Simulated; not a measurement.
# Rh (sc type): a single-point run

The task is a single-point run on Rh (sc type).

Program: an electronic-structure code. Level of theory: DFT, PBE, PAW with the program's default frozen-core files, scalar-relativistic. These are calculated values, not measurements.

1 further run of the same task is left out (it didn't finish).

### 1 The system as given

The structure is cubic, space group Pm-3m (No. 221). Conventional cell: a = 1.343 Å, b = 1.343 Å, c = 1.343 Å, α = 90.00°, β = 90.00°, γ = 90.00°. Rh (site symmetry m-3m) is surrounded by 6 Rh at 1.34 Å.

Structure file:

```cif
data_structure
_symmetry_space_group_name_H-M 'P 1'
_symmetry_Int_Tables_number 1
_cell_length_a 1.3426
_cell_length_b 1.3426
_cell_length_c 1.3426
_cell_angle_alpha 90.000
_cell_angle_beta 90.000
_cell_angle_gamma 90.000
_cell_volume 2.42
loop_
_atom_site_label
_atom_site_type_symbol
_atom_site_fract_x
_atom_site_fract_y
_atom_site_fract_z
_atom_site_occupancy
Rh1 Rh 0.00000 0.00000 0.00000 1
```

### 2 The calculation

The input, input.yaml:

```yaml
crystal:
  lattice:
    - [1.34261679, 0.0, 0.0]
    - [0.0, 1.34261679, 0.0]
    - [0.0, 0.0, 1.34261679]
  atoms:
    - { symbol: Rh, position: [0.0, 0.0, 0.0] }
kpoints:
  mp_grid: { grid: [15, 15, 15] }
  band_path:
    path:
      - [0.0, 0.0, 0.0]
      - [0.0, 0.5, 0.0]
      - [0.5, 0.5, 0.0]
      - [0.0, 0.0, 0.0]
      - [0.5, 0.5, 0.5]
      - [0.0, 0.5, 0.0]
      - [0.5, 0.5, 0.5]
      - [0.5, 0.5, 0.0]
    npoints: 8
scf:
  occupations: { method: fermi_dirac, width: 0.1 }
  max_iter: 75
hamiltonian:
  xc: pbe
  pseudopotentials: { kind: paw }
output:
  forces: true
  stress: true
  eigenvalues: true
  populations: true
```

Launch:

```sh
$ dft run input.yaml --threads 1 --pin off --max-ram 2048MiB --backend cpu --events-out ev --progress --plain --runs-dir out
```

Q: Will this input give a usable result? If not, why, and what should change?

The run converged and reported no error. It gives a pressure of 22707 GPa, which is large; a structure far from rest gives such values too, whatever the setting.

The structure was scaled down until the atoms press into each other. The shortest distance in the input is 1.34 Å.

The cure: restore the intended size.

Timing: of two timed runs behind this, the shorter needed 0.93 s of wall time and the longer 1.6 s, on one thread of Arm Neoverse V2. The hosts were shared, and the program was a development build.
